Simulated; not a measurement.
# Deformation potentials of LiNbO3 (R3c) by GW, part 2 of 3

Does the cheap functional get the change of gap under strain right for LiNbO3 (R3c)?

A semilocal functional, HSE06 and G0W0, plane waves, PAW. Known limits of the many-body steps: not at the basis limit; no spin-orbit coupling.

So far. Step 3 (Unstrained: G0W0): The gap on the mesh goes from 3.59 eV to 5.11 eV, a correction of +1.51 eV. Between the two edge states, bare exchange in place of the xc potential would open the gap by 11.04 eV, and correlation takes back 9.53 eV. The start differs from the 3.56 eV found before because this mesh misses an edge. Step 4 (Unstrained: HSE06): The gap stands +1.44 eV against PBE.

### 5. Hydrostatic +2.0 %: PBE

This step: DFT, PBE, plane waves, PAW; PAW set soft_1.

The cell differs from the one that the last finished run ended in (a 5.497 → 5.607 Å, b 5.497 → 5.607 Å, c 5.497 → 5.607 Å).

input.yaml

```yaml
crystal:
  lattice:
    - [2.627316, 1.5168815999, 4.71546]
    - [-2.627316, 1.5168815999, 4.71546]
    - [0.0, -3.0337631997, 4.71546]
  atoms:
    - { symbol: Li, position: [0.2824797521, 0.2824797521, 0.2824797521] }
    - { symbol: Li, position: [0.7824797521, 0.7824797521, 0.7824797521] }
    - { symbol: Nb, position: [0.000863744, 0.000863744, 0.000863744] }
    - { symbol: Nb, position: [0.500863744, 0.500863744, 0.500863744] }
    - { symbol: O, position: [0.1159632512, 0.3502644331, 0.7222438196] }
    - { symbol: O, position: [0.7222438196, 0.1159632512, 0.3502644331] }
    - { symbol: O, position: [0.3502644331, 0.7222438196, 0.1159632512] }
    - { symbol: O, position: [0.2222438196, 0.8502644331, 0.6159632512] }
    - { symbol: O, position: [0.8502644331, 0.6159632512, 0.2222438196] }
    - { symbol: O, position: [0.6159632512, 0.2222438196, 0.8502644331] }
kpoints:
  mp_grid: { grid: [6, 6, 6] }
  band_path:
    path:
      - [0.0, 0.0, 0.0]
      - [-0.5, -0.5, -0.5]
      - [-0.5, -0.23565315, -0.76434685]
      - [-0.23565315, 0.23565315, -0.5]
      - [0.0, 0.0, -0.5]
      - [0.0, 0.36782657, -0.36782657]
      - [-0.36782657, 0.0, -0.63217343]
      - [-0.5, 0.0, -0.5]
      - [-0.15, -0.15, -0.15]
      - [-0.381043913, 0.0, -0.618956087]
    npoints: 1
hamiltonian:
  xc: pbe
  pseudopotentials: { kind: paw, paw: { folder: soft_1 } }
scf:
  occupations: { method: fermi_dirac, width: 0.02 }
  n_extra_bands: 7
output:
  eigenvalues: true
```

Run with:

```sh
dft run input.yaml --threads 4 --pin off --max-ram 138240MiB --backend cuda --events-out ev --progress --plain --runs-dir out --devices 1 --max-vram 26GiB
```

Numbers of over 12 decimals in the logs are rounded to 6 here.

What it wrote:

```text
[...]
GPUs: using 1 of 1 available (devices: 1).
[...]
GPU FFT provider: cuFFT
GPU libraries: cuBLAS 13.8.2, cuFFT 12.4.0, cuSOLVER 12.3.4
Crystal: 10 atoms, lattice volume = 112.756 Å³
Basis set: ecut = 420 eV, 2217 PW (Γ)
Bands: 41, of which v1, the nominal top of the filled ones, is band 34 counted from 1 (33 counted from 0)
Symmetry: 6 space group operations
[...]
k-points: 32 of 216 (time reversal used)
[...]
GPU buffer pool allocated for 64000 grid points (all kernels)
[...]
SCF iter   1: F=—  HF=-12931.025628 eV  |F-HF|=—  |Δ(HF+E_count)|=         —  Δρ=8.83e-2  dr2=9.28e0  ethr=3.10e-3  ⟨swp⟩=6.1  Hψ=4700  notcnv=0
[...]
SCF iter   9: F=-12929.529711 eV  HF=-12929.529711 eV  |F-HF|=1.77e-9  |Δ(HF+E_count)|=   1.94e-7  Δρ=2.26e-6  dr2=6.22e-9  ethr=1.47e-10  ⟨swp⟩=8.3  Hψ=3556  notcnv=0
SCF 1 converged in 9 iterations: F = -12929.529711 eV  dr2 = 6.22e-9
[...]
SCF converged after 9 iterations
Free energy (F): -12929.529711 eV
[...]
Internal energy: -12929.529711 eV  (E = F + TS)
E sigma→0 (E₀):  -12929.529711 eV
Fermi energy:    8.268157 eV
[...]
--- Band table (eV; the first three rows and the last of 32) ---
  k-point 0: bands = [... 30 lower, 5.7517, 6.0562, 6.5041, 6.5041, 10.0745, 10.0745, 10.5502, 11.5728, ... 3 higher]
  k-point 1: bands = [... 30 lower, 5.9764, 6.0825, 6.3892, 6.4216, 10.1040, 10.1263, 10.5176, 11.3831, ... 3 higher]
  k-point 2: bands = [... 30 lower, 6.0208, 6.1717, 6.2629, 6.3950, 10.1022, 10.3515, 10.8041, 11.0313, ... 3 higher]
  k-point 31: bands = [... 30 lower, 6.1623, 6.1623, 6.1623, 6.1623, 10.9938, 10.9938, 11.2010, 11.2010, ... 3 higher]
```

Elapsed: 12 s, on 1 × NVIDIA H100 80GB HBM3 (shared by 3 runs) with 4 threads of AMD EPYC 7R13 (Zen 3), shared host; peak memory 0.91 GiB.

This step gave:

```
gap                  : 3.532 eV
valence top at       : Γ
conduction bottom at : k = (-0.381, 0.000, -0.619)
least direct gap     : 3.570 eV
```

The gap is indirect, with the least direct gap 0.04 eV higher.

### 6. Hydrostatic +2.0 %: G0W0

This step: G0W0 on PBE, plane waves, PAW; PAW set soft_1.

input.yaml, the sections that differ from step 5:

```yaml
kpoints:
  mp_grid: { grid: [4, 4, 4] }
scf:
  occupations: { method: fixed }
gw:
  n_empty_bands: 399
  ecut_chi: 140
  qp_bands: [v3, c3]
  qp_kpoints: band_edges
  screening: { model: contour_deformation }
# crystal, hamiltonian: as in step 5
# output: removed
```

What it wrote:

```text
GPUs: using 1 of 1 available (devices: 1).
[...]
GPU FFT provider: cuFFT
GPU libraries: cuBLAS 13.8.2, cuFFT 12.4.0, cuSOLVER 12.3.4
Crystal: 10 atoms, lattice volume = 112.756 Å³
Basis set: ecut = 420 eV, 2217 PW (Γ)
Bands: 44, of which v1, the nominal top of the filled ones, is band 34 counted from 1 (33 counted from 0)
Symmetry: 6 space group operations
[...]
k-points: 13 of 64 (time reversal used)
[...]
1    33      6.3106   -25.3089     4.5764   -20.1793  0.7255     5.7517     5.7574  root
[...]
12    34      6.1624   -25.4000     4.5903   -20.2481  0.7251     5.5948     5.6008  root
    12    35     10.9938   -13.7699    -5.2814   -20.0996  0.7555    12.0620    12.0421  root
    12    36     10.9938   -13.7699    -5.2814   -20.0996  0.7555    12.0620    12.0421  root
    12    37     11.2009   -14.6308    -5.2005   -20.9553  0.7499    12.3489    12.3249  root
[key lines of the parts left out:]
SCF converged after 9 iterations
Free energy (F): -12929.529577 eV
Fermi energy:    6.504150 eV
```

It took 30 s on 1 × NVIDIA H100 80GB HBM3 (shared by 3 runs) with 4 threads; peak memory 1.7 GiB; 37 s of CPU time.

Numbers from this step:

```yaml
bands_summed: 433
rpa_eps_infinity_on_this_mesh_eigenvalues: 4.676, 5.020, 5.020
plane_waves_in_the_screening_matrix: 417
g0w0_gap_on_the_mesh: 5.096 eV
k_of_the_valence_top: 0, 0, 0
k_of_the_conduction_bottom: 0, 0.25, -0.5
starting_gap_on_the_mesh: 3.550 eV
least_direct_g0w0_gap_on_the_computed_points: 5.119 eV
```

The gap on the mesh goes from 3.55 eV to 5.10 eV, a correction of +1.55 eV. Between the two edge states, bare exchange in place of the xc potential would open the gap by 11.01 eV, and correlation takes back 9.46 eV.

### 7. Hydrostatic +2.0 %: HSE06

This step: DFT, HSE06, plane waves, PAW; PAW set soft_1.

input.yaml: that of step 6 with these lines changed.

```diff
@@ -18,4 +18,17 @@
   mp_grid: { grid: [4, 4, 4] }
+  band_path:
+    path:
+      - [0.0, 0.0, 0.0]
+      - [-0.5, -0.5, -0.5]
+      - [-0.5, -0.23565315, -0.76434685]
+      - [-0.23565315, 0.23565315, -0.5]
+      - [0.0, 0.0, -0.5]
+      - [0.0, 0.36782657, -0.36782657]
+      - [-0.36782657, 0.0, -0.63217343]
+      - [-0.5, 0.0, -0.5]
+      - [-0.15, -0.15, -0.15]
+      - [-0.381043913, 0.0, -0.618956087]
+    npoints: 1
 hamiltonian:
-  xc: pbe
+  xc: hse06
   pseudopotentials: { kind: paw, paw: { folder: soft_1 } }
@@ -23,7 +36,4 @@
   occupations: { method: fixed }
-gw:
-  n_empty_bands: 399
-  ecut_chi: 140
-  qp_bands: [v3, c3]
-  qp_kpoints: band_edges
-  screening: { model: contour_deformation }
+  n_extra_bands: 7
+output:
+  eigenvalues: true
```

What it wrote:

```text
[...]
GPUs: using 1 of 1 available (devices: 1).
[...]
GPU FFT provider: cuFFT
GPU libraries: cuBLAS 13.8.2, cuFFT 12.4.0, cuSOLVER 12.3.4
Crystal: 10 atoms, lattice volume = 112.756 Å³
Basis set: ecut = 420 eV, 2217 PW (Γ)
Bands: 41, of which v1, the nominal top of the filled ones, is band 34 counted from 1 (33 counted from 0)
Symmetry: 6 space group operations
[...]
k-points: 13 of 64 (time reversal used)
[...]
Fermi energy:    5.413982 eV
[...]
--- Band table (eV; the first three rows and the last of 13) ---
  k-point 0: bands = [... 30 lower, 4.5820, 4.8945, 5.4140, 5.4140, 10.4119, 10.4119, 10.9269, 12.0487, ... 3 higher]
  k-point 1: bands = [... 30 lower, 4.8593, 4.9716, 5.2065, 5.3028, 10.4281, 10.5722, 11.0177, 11.6660, ... 3 higher]
  k-point 2: bands = [... 30 lower, 5.0628, 5.0628, 5.1346, 5.1346, 10.6670, 10.6670, 11.5269, 11.5269, ... 3 higher]
  k-point 12: bands = [... 30 lower, 5.0348, 5.0348, 5.0348, 5.0348, 11.4415, 11.4415, 11.6527, 11.6527, ... 3 higher]
[key lines of the parts left out:]
Free energy (F): -12932.482660 eV
```

Run time: 35 s. Hardware: 1 × NVIDIA H100 80GB HBM3 (shared by 3 runs) with 4 threads; peak memory 1.4 GiB.

Numbers from this step:

```yaml
gap: 4.958 eV
valence_top_at: Γ
conduction_bottom_at: k = (-0.381, 0.000, -0.619)
least_direct_gap: 4.998 eV
```

The gap stands +1.43 eV against PBE.

### 8. Hydrostatic +2.0 %: PBE

This step: DFT, PBE, plane waves, PAW; PAW set soft_1.

input.yaml: that of step 7 with these lines changed.

```diff
@@ -17,3 +17,3 @@
 kpoints:
-  mp_grid: { grid: [4, 4, 4] }
+  mp_grid: { grid: [6, 6, 6] }
   band_path:
@@ -32,6 +32,6 @@
 hamiltonian:
-  xc: hse06
+  xc: pbe
   pseudopotentials: { kind: paw, paw: { folder: soft_1 } }
 scf:
-  occupations: { method: fixed }
+  occupations: { method: fermi_dirac, width: 0.02 }
   n_extra_bands: 7
```

What it wrote:

```text
[...]
GPUs: using 1 of 1 available (devices: 1).
[...]
GPU FFT provider: cuFFT
GPU libraries: cuBLAS 13.8.2, cuFFT 12.4.0, cuSOLVER 12.3.4
Crystal: 10 atoms, lattice volume = 112.756 Å³
Basis set: ecut = 420 eV, 2217 PW (Γ)
Bands: 41, of which v1, the nominal top of the filled ones, is band 34 counted from 1 (33 counted from 0)
Symmetry: 6 space group operations
[...]
--- Band table (eV; the first three rows and the last of 32) ---
  k-point 0: bands = [... 30 lower, 5.7517, 6.0562, 6.5041, 6.5041, 10.0745, 10.0745, 10.5502, 11.5728, ... 3 higher]
  k-point 1: bands = [... 30 lower, 5.9764, 6.0825, 6.3892, 6.4216, 10.1040, 10.1263, 10.5176, 11.3831, ... 3 higher]
  k-point 2: bands = [... 30 lower, 6.0208, 6.1717, 6.2629, 6.3950, 10.1022, 10.3515, 10.8041, 11.0313, ... 3 higher]
  k-point 31: bands = [... 30 lower, 6.1623, 6.1623, 6.1623, 6.1623, 10.9938, 10.9938, 11.2010, 11.2010, ... 3 higher]
[key lines of the parts left out:]
SCF converged after 9 iterations
Free energy (F): -12929.529711 eV
Fermi energy:    8.268157 eV
```

Elapsed: 11 s, on 1 × NVIDIA H100 80GB HBM3 (shared by 3 runs) with 4 threads; peak memory 0.91 GiB; 4.2 s of CPU time.

Numbers from this step:

* gap: 3.532 eV
* valence top at: Γ
* conduction bottom at: k = (-0.381, 0.000, -0.619)
* least direct gap: 3.570 eV

The gap is 3.532 eV, as in the run before at this level.

### 9. Hydrostatic +2.0 %: G0W0

This step: G0W0 on PBE, plane waves, PAW; PAW set soft_1.

input.yaml, the sections that differ from step 8:

```yaml
kpoints:
  mp_grid: { grid: [4, 4, 4] }
scf:
  occupations: { method: fixed }
gw:
  n_empty_bands: 399
  ecut_chi: 140
  qp_bands: [v3, c3]
  qp_kpoints: band_edges
  screening: { model: contour_deformation }
# crystal, hamiltonian: as in step 8
# output: removed
```

What it wrote:

```text
GPUs: using 1 of 1 available (devices: 1).
[...]
GPU FFT provider: cuFFT
GPU libraries: cuBLAS 13.8.2, cuFFT 12.4.0, cuSOLVER 12.3.4
Crystal: 10 atoms, lattice volume = 112.756 Å³
Basis set: ecut = 420 eV, 2217 PW (Γ)
Bands: 44, of which v1, the nominal top of the filled ones, is band 34 counted from 1 (33 counted from 0)
Symmetry: 6 space group operations
[...]
k-points: 13 of 64 (time reversal used)
[...]
1    33      6.3106   -25.3089     4.5764   -20.1793  0.7255     5.7517     5.7574  root
[...]
12    34      6.1624   -25.4000     4.5903   -20.2481  0.7251     5.5948     5.6008  root
    12    35     10.9938   -13.7699    -5.2814   -20.0996  0.7555    12.0620    12.0421  root
    12    36     10.9938   -13.7699    -5.2814   -20.0996  0.7555    12.0620    12.0421  root
    12    37     11.2009   -14.6308    -5.2005   -20.9553  0.7499    12.3489    12.3249  root
[key lines of the parts left out:]
SCF converged after 9 iterations
Free energy (F): -12929.529577 eV
Fermi energy:    6.504150 eV
```

Run time: 24 s. Hardware: 1 × NVIDIA H100 80GB HBM3 (shared by 3 runs) with 4 threads; peak memory 1.7 GiB; 32 s of CPU time.

(Unchanged from step 6.)

Against the run with 4×4×4 mesh, 399 empty bands, screening to 140 eV, PAW set soft_1 files, the gap moves by +0.000 eV.

### 10. Hydrostatic +2.0 %: HSE06

This step: DFT, HSE06, plane waves, PAW; PAW set soft_1.

input.yaml: that of step 9 with these lines changed.

```diff
@@ -18,4 +18,17 @@
   mp_grid: { grid: [4, 4, 4] }
+  band_path:
+    path:
+      - [0.0, 0.0, 0.0]
+      - [-0.5, -0.5, -0.5]
+      - [-0.5, -0.23565315, -0.76434685]
+      - [-0.23565315, 0.23565315, -0.5]
+      - [0.0, 0.0, -0.5]
+      - [0.0, 0.36782657, -0.36782657]
+      - [-0.36782657, 0.0, -0.63217343]
+      - [-0.5, 0.0, -0.5]
+      - [-0.15, -0.15, -0.15]
+      - [-0.381043913, 0.0, -0.618956087]
+    npoints: 1
 hamiltonian:
-  xc: pbe
+  xc: hse06
   pseudopotentials: { kind: paw, paw: { folder: soft_1 } }
@@ -23,7 +36,4 @@
   occupations: { method: fixed }
-gw:
-  n_empty_bands: 399
-  ecut_chi: 140
-  qp_bands: [v3, c3]
-  qp_kpoints: band_edges
-  screening: { model: contour_deformation }
+  n_extra_bands: 7
+output:
+  eigenvalues: true
```

What it wrote:

```text
[...]
GPUs: using 1 of 1 available (devices: 1).
[...]
GPU FFT provider: cuFFT
GPU libraries: cuBLAS 13.8.2, cuFFT 12.4.0, cuSOLVER 12.3.4
Crystal: 10 atoms, lattice volume = 112.756 Å³
Basis set: ecut = 420 eV, 2217 PW (Γ)
Bands: 41, of which v1, the nominal top of the filled ones, is band 34 counted from 1 (33 counted from 0)
Symmetry: 6 space group operations
[...]
k-points: 13 of 64 (time reversal used)
[...]
Fermi energy:    5.413982 eV
[...]
--- Band table (eV; the first three rows and the last of 13) ---
  k-point 0: bands = [... 30 lower, 4.5820, 4.8945, 5.4140, 5.4140, 10.4119, 10.4119, 10.9269, 12.0487, ... 3 higher]
  k-point 1: bands = [... 30 lower, 4.8593, 4.9716, 5.2065, 5.3028, 10.4281, 10.5722, 11.0177, 11.6660, ... 3 higher]
  k-point 2: bands = [... 30 lower, 5.0628, 5.0628, 5.1346, 5.1346, 10.6670, 10.6670, 11.5269, 11.5269, ... 3 higher]
  k-point 12: bands = [... 30 lower, 5.0348, 5.0348, 5.0348, 5.0348, 11.4415, 11.4415, 11.6527, 11.6527, ... 3 higher]
[key lines of the parts left out:]
Free energy (F): -12932.482660 eV
```

Wall time 24 s (1 × NVIDIA H100 80GB HBM3 (shared by 3 runs) with 4 threads); peak memory 1.4 GiB; 57 s of CPU time.

Numbers from this step:

```yaml
gap: 4.958 eV
valence_top_at: Γ
conduction_bottom_at: k = (-0.381, 0.000, -0.619)
least_direct_gap: 4.998 eV
```

The gap stands +1.43 eV against PBE.

### 11. Uniaxial along z -2.0 %: PBE

This step: DFT, PBE, plane waves, PAW; PAW set soft_1.

The cell differs from the one that the last finished run ended in (a 5.607 → 5.420 Å, b 5.607 → 5.420 Å, c 5.607 → 5.420 Å, α 55.9 → 56.8°, β 55.9 → 56.8°, γ 55.9 → 56.8°).

input.yaml

```yaml
crystal:
  lattice:
    - [2.5758, 1.4871388234, 4.53054]
    - [-2.5758, 1.4871388234, 4.53054]
    - [0.0, -2.9742776468, 4.53054]
  atoms:
    - { symbol: Li, position: [0.2808118129, 0.2808118129, 0.2808118129] }
    - { symbol: Li, position: [0.7808118129, 0.7808118129, 0.7808118129] }
    - { symbol: Nb, position: [0.0003235512, 0.0003235512, 0.0003235512] }
    - { symbol: Nb, position: [0.5003235512, 0.5003235512, 0.5003235512] }
    - { symbol: O, position: [0.1057607356, 0.3660144001, 0.7189045002] }
    - { symbol: O, position: [0.7189045002, 0.1057607356, 0.3660144001] }
    - { symbol: O, position: [0.3660144001, 0.7189045002, 0.1057607356] }
    - { symbol: O, position: [0.2189045002, 0.8660144001, 0.6057607356] }
    - { symbol: O, position: [0.8660144001, 0.6057607356, 0.2189045002] }
    - { symbol: O, position: [0.6057607356, 0.2189045002, 0.8660144001] }
kpoints:
  mp_grid: { grid: [6, 6, 6] }
  band_path:
    path:
      - [0.0, 0.0, 0.0]
      - [-0.5, -0.5, -0.5]
      - [-0.5, -0.23565315, -0.76434685]
      - [-0.23565315, 0.23565315, -0.5]
      - [0.0, 0.0, -0.5]
      - [0.0, 0.36782657, -0.36782657]
      - [-0.36782657, 0.0, -0.63217343]
      - [-0.5, 0.0, -0.5]
      - [-0.15, -0.15, -0.15]
      - [-0.381043913, 0.0, -0.618956087]
    npoints: 1
hamiltonian:
  xc: pbe
  pseudopotentials: { kind: paw, paw: { folder: soft_1 } }
scf:
  occupations: { method: fermi_dirac, width: 0.02 }
  n_extra_bands: 7
output:
  eigenvalues: true
```

What it wrote:

```text
[...]
GPUs: using 1 of 1 available (devices: 1).
[...]
GPU FFT provider: cuFFT
GPU libraries: cuBLAS 13.8.2, cuFFT 12.4.0, cuSOLVER 12.3.4
Crystal: 10 atoms, lattice volume = 104.127 Å³
Basis set: ecut = 420 eV, 2007 PW (Γ)
Bands: 41, of which v1, the nominal top of the filled ones, is band 34 counted from 1 (33 counted from 0)
Symmetry: 6 space group operations
[...]
--- Band table (eV; the first three rows and the last of 32) ---
  k-point 0: bands = [... 30 lower, 6.9589, 7.0029, 7.4545, 7.4545, 11.1308, 11.1308, 11.4788, 12.6036, ... 3 higher]
  k-point 1: bands = [... 30 lower, 7.0236, 7.1143, 7.3228, 7.3945, 11.1382, 11.1792, 11.5353, 12.5275, ... 3 higher]
  k-point 2: bands = [... 30 lower, 7.0736, 7.1513, 7.3002, 7.4226, 11.1576, 11.4055, 11.9044, 12.1867, ... 3 higher]
  k-point 31: bands = [... 30 lower, 7.1634, 7.1634, 7.1634, 7.1634, 12.0829, 12.0829, 12.3436, 12.3436, ... 3 higher]
[key lines of the parts left out:]
SCF converged after 9 iterations
Free energy (F): -12929.468218 eV
Fermi energy:    9.271902 eV
```

Run time: 5.7 s. Hardware: 1 × NVIDIA H100 80GB HBM3 (shared by 3 runs) with 4 threads; peak memory 0.91 GiB.

Numbers from this step:

| Item | Value |
| --- | --- |
| gap | 3.572 eV |
| valence top at | k = (0.167, 0.167, 0.167) |
| conduction bottom at | k = (-0.381, 0.000, -0.619) |
| least direct gap | 3.676 eV |

The gap is indirect, with the least direct gap 0.10 eV higher.

### 12. Uniaxial along z -2.0 %: G0W0

This step: G0W0 on PBE, plane waves, PAW; PAW set soft_1.

input.yaml, the sections that differ from step 11:

```yaml
kpoints:
  mp_grid: { grid: [4, 4, 4] }
scf:
  occupations: { method: fixed }
gw:
  n_empty_bands: 399
  ecut_chi: 140
  qp_bands: [v3, c3]
  qp_kpoints: band_edges
  screening: { model: contour_deformation }
# crystal, hamiltonian: as in step 11
# output: removed
```

What it wrote:

```text
GPUs: using 1 of 1 available (devices: 1).
[...]
GPU FFT provider: cuFFT
GPU libraries: cuBLAS 13.8.2, cuFFT 12.4.0, cuSOLVER 12.3.4
Crystal: 10 atoms, lattice volume = 104.127 Å³
Basis set: ecut = 420 eV, 2007 PW (Γ)
Bands: 44, of which v1, the nominal top of the filled ones, is band 34 counted from 1 (33 counted from 0)
Symmetry: 6 space group operations
[...]
k-points: 13 of 64 (time reversal used)
[...]
1    33      7.2759   -25.4963     4.5924   -20.3573  0.7290     6.7238     6.7293  root
[...]
12    34      7.1635   -25.5698     4.6254   -20.3903  0.7287     6.6037     6.6094  root
    12    35     12.0828   -13.7995    -5.3058   -20.1049  0.7585    13.1000    13.0823  root
    12    36     12.0828   -13.7995    -5.3058   -20.1049  0.7585    13.1000    13.0823  root
    12    37     12.3435   -14.7609    -5.2838   -21.1304  0.7516    13.4515    13.4292  root
[key lines of the parts left out:]
SCF converged after 9 iterations
Free energy (F): -12929.467942 eV
Fermi energy:    7.455076 eV
```

It took 29 s on 1 × NVIDIA H100 80GB HBM3 (shared by 3 runs) with 4 threads; peak memory 1.6 GiB; 51 s of CPU time.

This step gave:

| Item | Value |
| --- | --- |
| bands summed | 433 |
| RPA ε∞ on this mesh (eigenvalues) | 5.024, 5.293, 5.293 |
| plane waves in the screening matrix | 393 |
| G0W0 gap on the mesh | 5.117 eV |
| k of the valence top | 0.25, 0.25, 0.25 |
| k of the conduction bottom | 0, 0.25, -0.5 |
| starting gap on the mesh | 3.619 eV |
| least direct G0W0 gap on the computed points | 5.184 eV |

The gap on the mesh goes from 3.62 eV to 5.12 eV, a correction of +1.50 eV. Between the two edge states, bare exchange in place of the xc potential would open the gap by 11.05 eV, and correlation takes back 9.55 eV. The start differs from the 3.57 eV found before because this mesh misses an edge.

(Part 2 of 3 ends here.)

[Paths, hosts, dates, memory and timing lines, banners, echoed tables and standing remarks are left out of the program output.]

[Logs are printed without paths, hosts, clocks, repeated set-up lines and the standing remarks that a program may print on its own settings, such as how far it seeks lower states.]

[Runs of the session that timed out or met a known fault of the program may be left out.]

[Cells called generated may have been cut or substituted from an entry of the Crystallography Open Database or the Materials Project.]

[Hosts, paths, dates, database ids (printed as entryN), source tags and the programs' standing remarks are cut or masked in the printed files.]
